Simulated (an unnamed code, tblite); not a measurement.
## A script for Na2IBr (GFN1-xTB)

These are simulated results from tblite 0.8.0, not measurements. The cell was built from a prototype and was relaxed with r2SCAN in plane waves (unnamed code). It may be hypothetical. All runs are without spin polarisation.

Space group R-3m (No. 166), trigonal; a = 4.392 Å, c = 21.491 Å in the conventional setting, 29.92 Å³ an atom. Br is surrounded by 6 Na at 3.03 Å; I is surrounded by 6 Na at 3.18 Å; Na is surrounded by 3 Br at 3.03 Å and 3 I at 3.18 Å.

tblite solves periodic systems at the zone centre alone, so the script builds a cluster of 3×3×1 conventional cells (108 atoms), which folds in a coarse mesh of k points.

Input script:

```python
import json
from ase import Atoms
from ase.build import make_supercell
from ase.units import Bohr, GPa, Hartree
from tblite.interface import Calculator

atoms = Atoms(['Br', 'I', 'Na', 'Na'],
              cell=[[2.196238, 1.267998, 7.163639], [-2.196238, 1.267998, 7.163639], [-0.0, -2.535997, 7.163639]],
              scaled_positions=[[1.0, 0.0, 0.0], [0.5, 0.5, 0.5], [0.256262, 0.256262, 0.256262], [0.743738, 0.743738, 0.743738]],
              pbc=True)
cluster = make_supercell(atoms, [[3, -3, 0], [0, 3, -3], [1, 1, 1]])
calc = Calculator('GFN1-xTB', cluster.numbers, cluster.positions / Bohr, lattice=cluster.cell[:] / Bohr, periodic=cluster.pbc)
calc.set('temperature', 0.02 / Hartree)
calc.set('max-iter', 150)
res = calc.singlepoint()
levels = res.get('orbital-energies') * Hartree
nv = round(res.get('orbital-occupations').sum() / 2)
cells = len(cluster) // len(atoms)
out = {'energy_per_cell': res.get('energy') * Hartree / cells, 'homo': levels[nv - 1], 'lumo': levels[nv],
       'stress': (-res.get('virial') * Hartree / cluster.get_volume() / GPa).tolist(), 'charges': res.get('charges')[:len(atoms)].tolist(), 'electrons': 2 * nv / cells}
json.dump(out, open('results.json', 'w'))
for key, value in out.items():
    print(key, value)
```

Command: `python run.py`.

What it printed:

```
------------------------------------------------------------
  cycle        total energy    energy error   density error
------------------------------------------------------------
      1     -229.3720586074  -2.2887904E+02   4.8237292E-01
      2     -230.8834951324  -1.5114365E+00   3.1664106E-01
      3     -232.0786859519  -1.1951908E+00   1.9841108E-01
      4     -233.7012572288  -1.6225713E+00   1.0671229E-02
      5     -233.7100619576  -8.8047287E-03   6.8575106E-03
      6     -233.7115759036  -1.5139460E-03   4.4324982E-03
      7     -233.7137691994  -2.1932958E-03   1.9710848E-05
      8     -233.7137692464  -4.6973753E-08   1.8772713E-06
------------------------------------------------------------

energy_per_cell -235.54354052490888
homo -7.62372864365641
lumo -5.812216675314765
stress [[0.5118530813186426, 3.583937957574358e-05, 1.013040561971725e-05], [3.583937957582131e-05, 0.5118988929874216, 3.7816645069906676e-06], [1.0130405619747911e-05, 3.7816645069721727e-06, -0.12150415641260764]]
charges [-0.34501504245359904, -0.2861781262682774, 0.31553528589019486, 0.3155185390287796]
electrons 16.0
```

The cycle table is in hartree for the whole cluster, and the lines after it are in eV (the energy for one cell). The printed stress is in GPa and positive in compression, and the pressure is its mean diagonal.

GFN1-xTB gives a gap of 1.81 eV. On the same cell, plane-wave PBE (unnamed code, 8×8×8 k points and the special points) gives a gap of 3.33 eV and r2SCAN a gap of 4.05 eV; on shared hosts these took about 27 and 22 core-seconds on the 4-atom cell. Spin-orbit coupling, left out in all these runs, can cut or reorder the gap by tenths of an eV, up to about 1 eV with Pb or Bi. xTB was fitted to molecules, so gaps, charges and pressures of solids can be far off, and the gap also depends on the size of the cluster.

The same script was run on cells scaled at fixed shape and fractional coordinates:

```json
{"volume (Å³/atom)": "26.33", "energy (meV/atom)": "43.8", "pressure (GPa, positive in compression)": "4.04", "gap (eV)": "2.17"}
{"volume (Å³/atom)": "28.13", "energy (meV/atom)": "11.5", "pressure (GPa, positive in compression)": "1.85", "gap (eV)": "1.98"}
{"volume (Å³/atom)": "29.92", "energy (meV/atom)": "0.0", "pressure (GPa, positive in compression)": "0.30", "gap (eV)": "1.81"}
{"volume (Å³/atom)": "31.72", "energy (meV/atom)": "3.3", "pressure (GPa, positive in compression)": "-0.82", "gap (eV)": "1.66"}
{"volume (Å³/atom)": "33.52", "energy (meV/atom)": "17.4", "pressure (GPa, positive in compression)": "-1.65", "gap (eV)": "1.52"}
```

A Birch-Murnaghan fit puts the minimum at 30.34 Å³/atom, 1.4 % above the given cell, with a bulk modulus of 20.6 GPa at fixed shape.

xTB was fitted mostly to molecules, and a small cluster samples few k points, so gaps, pressures and kinks along a curve can be far from a solid's.

No spin-orbit coupling is included; it can move band edges with weight on the heavy atoms by tenths of an eV.
